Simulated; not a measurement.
**WS3 polymorphs, one row open**

Theory: DFT PBE, scalar-relativistic, plane waves, PAW. All cells share a 420 eV cutoff and Γ-centred k meshes spaced at most about 0.3 Å⁻¹ (about 0.25 or finer for metals, 2π included). No spin polarisation.

All energies are static (0 K, no zero-point motion). Rows are sorted by volume; energies count from the lowest form computed. Coordination counts S atoms around W (those within 1.25 times the shortest such distance or 1.15 times the sum of covalent radii; a plus sign parts nearer from farther groups). The table shows 6 of 9 forms computed.

```csv
row,form,source,atoms,coordination,V (Å³/atom),gap on mesh (eV),ΔE (meV/atom)
1,"anti-Na3As type, P6_3/mmc",invented,8,W 5+6,15.8,0,660
2,Cmmm,invented,4,W 6,17.9,0,180
3,"ReO3 type, Pm-3m",invented,4,W 6,25.7,0,347
4,Pmmn,invented,8,W 1+4,31.0,0.92,?
5,P6_3,invented,8,W 6,31.1,0.82,0
6,P6_3/mmc,invented,8,W 6,33.5,0.48,8
```

The cell of row 4:

```
W S
1.0
     3.03499    0.00000    0.00000
     0.00000    7.79882    0.00000
     0.00000    0.00000   10.48302
W S
2 6
Direct
  0.00000 0.50000 0.24161
  0.50000 0.00000 0.75839
  0.00000 0.21405 0.69302
  0.00000 0.78595 0.69302
  0.50000 0.71405 0.30698
  0.50000 0.28595 0.30698
  0.00000 0.50000 0.03550
  0.50000 0.00000 0.96450
```

Question: Estimate the missing energy, and say where the row ranks.

Answer: 12 meV/atom, which puts it level, within the accuracy, with row 6 and below row 2. Counting S atoms around W, row 4 has W 1+4 and the lowest form (row 5) has W 6.

An observed structure of this formula, if there is one, may be missing.

No dispersion correction is applied, so the spacing and binding between layers, chains or molecules are poorly described (P6_3, P6_3/mmc at 33.5 Å³/atom, Pmmn), and this can change margins and order among such cells. Spin–orbit coupling, which can matter for W, is left out. Kohn–Sham gaps at this level usually fall short of measured ones. The zero gap of Cmmm, Pm-3m, P6_3/mmc at 15.8 Å³/atom may come from the functional, which often closes small gaps. Cells relaxed within their symmetry can be saddle points. Some structure types and database cells were kept out of the candidates from the start, so a known form may be missing.
